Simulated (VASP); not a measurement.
Input of a VASP 6.6.1 run:

INCAR

```
SYSTEM = MgO
  PREC = Accurate
  ENCUT = 520
  EDIFF = 1E-6
  ISMEAR = 0
  SIGMA = 0.02
  LREAL = .False.
  LASPH = .True.
  NELM = 100
  ALGO = Normal
  ISIF = 2
  LWAVE = .False.
  LCHARG = .True.
  LDIPOL = .True.
  IDIPOL = 3
  DIPOL = 0.5 0.5 0.500
  GGA = PE
  IVDW = 12
  LELF = .True.
  LVHAR = .True.
  LVACPOTAV = .True.
  NBANDS = 11
```

File KPOINTS:

```
Automatic mesh
0
Gamma
  9 9 1
  0 0 0
```

POSCAR

```
MgO
1.0
    3.2942178346      0.0000000000      0.0000000000
   -1.6471089173      2.8528763303      0.0000000000
    0.0000000000      0.0000000000     28.0000000000
Mg O
1 1
Direct
    0.3333333333      0.6666666667      0.4999997240
    0.6666666667      0.3333333333      0.5000002760
```

Potentials or basis: VASP PAW PBE potentials, release 64 (Mg, O).

Launch:

```bash
$ cat potpaw_PBE.64/Mg/POTCAR potpaw_PBE.64/O/POTCAR > POTCAR
$ mpirun -np 1 vasp_std > vasp.out
```

(1) Estimate the dispersion energy per atom.

(2) Predict the band gap on the k mesh.

(3) Estimate the ionisation potential of the upper face.

## Answers

(1) -0.080 eV.

(2) 3.39 eV, indirect (least direct gap 3.71 eV).

(3) 5.54 eV.

Time and hardware: the PBE+D3(BJ) single point behind this (2 atoms in its input) took 91 s of wall time on one MPI rank of Intel Xeon Platinum 8259CL (Skylake/Cascade Lake). The host was shared, so the time is rough.
